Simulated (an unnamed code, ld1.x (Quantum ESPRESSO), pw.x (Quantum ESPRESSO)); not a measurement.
Rb (Z = 37): does the TM potential hold in the solid?

rubidium, norm-conserving Troullier–Martins (Kleinman–Bylander form), made with ld1.x (Quantum ESPRESSO) 7.5 (PBE, scalar-relativistic). Core [Kr], reference 4d0 5s0 5p1. Waves: 5p (bound): rc 4.20 bohr; 4d (bound, empty): rc 4.20 bohr; 4f channel at 0.05 Ry: rc 4.40 bohr; 5s (bound, empty): rc 3.25 bohr. Local part: the s channel. Core correction: none.

Atomic tests: cutoffs needed: 6 Ry and 6 Ry (the cutoffs (Ry, on a coarse ladder) from which the occupation-weighted sum of valence levels, in a spherical-Bessel basis at the reference potential, stays within 10 and 1 mRy of its value at 400 Ry); ghost test: no extra level below or beside the all-electron valence levels (p, d, f, s tested) (spherical-Bessel basis up to 400 Ry, 20 bohr box); largest excitation error: +169 meV (all-electron minus pseudo) for 4d1 5s0 5p0, out of 4 test configurations.

Crystal test: bcc Rb in pw.x 7.5, no spin, 8³ k-points, Fermi–Dirac smearing 0.01 Ry, cutoffs 35/140 Ry. The reference is all-electron LAPW (unnamed code) with the same functional, mesh and smearing; V0 and B0 come from Birch–Murnaghan fits to the pressures at five volumes. Errors are pseudo minus all-electron; Δ is the rms difference of the E(V) curves that follow from these fits, minima aligned, over ±6 % about the mean V0. Mesh and smearing are coarse, so the numbers serve the comparison and aren't converged zero-temperature values; the lattice is a test structure that the element need not adopt.

All-electron: a0 = 5.681 Å (V0 = 91.67 Å³/atom), B0 = 2.7 GPa.

Problem. How far does the potential miss the all-electron equation of state?

Solution. mean pressure error (GPa): -0.58. The pressure does not cross zero within the volumes sampled, so no fit is given. This is a poor potential for the solid.

| V (Å³/atom) | P all-electron (GPa) | P pseudo (GPa) |
| --- | --- | --- |
| 87.211 | 0.15 | -0.53 |
| 89.506 | 0.07 | -0.55 |
| 91.801 | -0.00 | -0.58 |
| 94.096 | -0.07 | -0.60 |
| 96.391 | -0.12 | -0.61 |

Problem. At the middle volume, how do free energy and pressure move when the wave cutoff is lowered (ecutrho kept at four times it)?

Solution.

```
cutoff (Ry)  shift of F (meV/atom)  shift of P (GPa)
         16                   +0.4             +0.00
         21                   +0.3             +0.00
         28                   +0.0             +0.00
```

Input at the middle volume:

```
&control
  calculation='scf', prefix='x', pseudo_dir='./', outdir='./tmp', tstress=.true., disk_io='none'
/
&system
  ibrav=0, nat=1, ntyp=1, ecutwfc=35, ecutrho=140, nbnd=7,
  occupations='smearing', smearing='fd', degauss=0.01
/
&electrons
  conv_thr=1e-09, mixing_beta=0.4, electron_maxstep=70
/
ATOMIC_SPECIES
Rb 1.0 Rb.UPF
CELL_PARAMETERS angstrom
  -2.84181503 2.84181503 2.84181503
  2.84181503 -2.84181503 2.84181503
  2.84181503 2.84181503 -2.84181503
ATOMIC_POSITIONS crystal
Rb 0.0000 0.0000 0.0000
K_POINTS automatic
8 8 8 0 0 0
```

```bash
pw.x < Rb.scf.in > Rb.scf.out
```

Lines of the output:

```
Message from routine setup:
     using ibrav=0 with symmetry is DISCOURAGED, use correct ibrav instead
     lattice parameter (alat)  =       9.3015  a.u.
     unit-cell volume          =     619.5039 (a.u.)^3
     number of electrons       =         1.00
     number of Kohn-Sham states=            7
     kinetic-energy cutoff     =      35.0000  Ry
     charge density cutoff     =     140.0000  Ry
     scf convergence threshold =      1.0E-09
     Exchange-correlation= PBE
     number of k points=    29  Fermi-Dirac smearing, width (Ry)=  0.0100
     iteration #  1     ecut=    35.00 Ry     beta= 0.40
     total energy              =      -0.38188508 Ry
     estimated scf accuracy    <       0.00011586 Ry
     iteration #  2     ecut=    35.00 Ry     beta= 0.40
     total energy              =      -0.38217244 Ry
     estimated scf accuracy    <       0.00004627 Ry
     iteration #  3     ecut=    35.00 Ry     beta= 0.40
     total energy              =      -0.38221374 Ry
     estimated scf accuracy    <       0.00000006 Ry
     iteration #  4     ecut=    35.00 Ry     beta= 0.40
     total energy              =      -0.38221372 Ry
     estimated scf accuracy    <       0.00000002 Ry
     iteration #  5     ecut=    35.00 Ry     beta= 0.40
     total energy              =      -0.38221416 Ry
     estimated scf accuracy    <       0.00000004 Ry
     iteration #  6     ecut=    35.00 Ry     beta= 0.40
     the Fermi energy is    -0.7739 ev
!    total energy              =      -0.38221423 Ry
     estimated scf accuracy    <          9.8E-11 Ry
     smearing contrib. (-TS)   =      -0.00431963 Ry
     The total energy is F=E-TS. E is the sum of the following terms:
     one-electron contribution =       0.19005360 Ry
     hartree contribution      =       0.00075630 Ry
     xc contribution           =      -0.22987178 Ry
     ewald contribution        =      -0.33883270 Ry
     convergence has been achieved in   6 iterations
          total   stress  (Ry/bohr**3)                   (kbar)     P=       -5.77
     Message from routine punch:
     Nothing written, as per user request (disk_io='none')
```

The run at the middle volume (29 k-points, 6 iterations) took about 6.6 s on one core of a shared host (Neoverse-V1, 32 threads, 247 GiB, load 48).
